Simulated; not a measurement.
Structure: LiScS2, ordered on the rocksalt lattice (R-3m) with 4 atoms a cell, at its r2SCAN minimum. It is trigonal, R-3m (No. 166); conventional cell a = 3.690 Å, c = 18.230 Å, 17.92 Å³ an atom. Li is surrounded by 6 S at 2.65 Å; Sc is surrounded by 6 S at 2.58 Å; S is surrounded by 3 Sc at 2.58 Å and 3 Li at 2.65 Å.

The questions ask for values computed with an electronic-structure code on this geometry. These are computed values for a spin-unpolarised cell that may be hypothetical; none is a measurement.

Given (8×8×8 mesh): With LDA the valence top lies at Γ and the conduction bottom at F, 1.35 eV higher; the smallest vertical gap, at Γ, is 2.28 eV.

Q: How does the gap change from LDA to r2SCAN (8×8×8)?

A: With r2SCAN the valence top lies at Γ and the conduction bottom at F, 1.87 eV higher; the smallest vertical gap, at Γ, is 2.80 eV. The gap differs by +0.52 eV from LDA's.

Q: What does HSE06 give for the gap (6×6×6 mesh)?

A: HSE06 gives an indirect gap of 2.52 eV, from Γ to F; the least direct gap is 3.64 eV at Γ. The gap differs by +1.17 eV from LDA's.

Q: Estimate the gap with DDH-PBE0 on 6×6×6.

A: The DDH-PBE0 gap is indirect, 2.48 eV (Γ to F), below the direct gap of 3.52 eV at Γ. The share of exact exchange is 0.146. The gap differs by +1.13 eV from LDA's.

Q: How does the gap change from LDA to PBE0 (6×6×6)?

A: With PBE0 the valence top lies at Γ and the conduction bottom at F, 3.21 eV higher; the smallest vertical gap, at Γ, is 4.35 eV. The gap differs by +1.86 eV from LDA's.

Q: Roughly how does the cost of the DDH-PBE0 run (6×6×6) compare with r2SCAN's (8×8×8)?

A: About 40 times as much (9 core-minutes against 13 core-seconds, on a shared machine).

Q: What are ε∞ and the Born charges with r2SCAN?

A: ε∞: 6.71 along x and y, 5.07 along z. Born charges, averaged over directions: Li +1.39, Sc +3.53, S -2.46 e.

Q: Relaxed again with PBEsol, is the cell stable at the zone centre, and where do its optical modes lie?

A: All optical modes at Γ are real, from 192 to 365 cm⁻¹ without the longitudinal term; this says nothing of other wave vectors. With the long-range field the highest mode reaches 397 cm⁻¹. By the program's warning the force constants, and with them frequencies and ε⁰, aren't converged on this mesh.
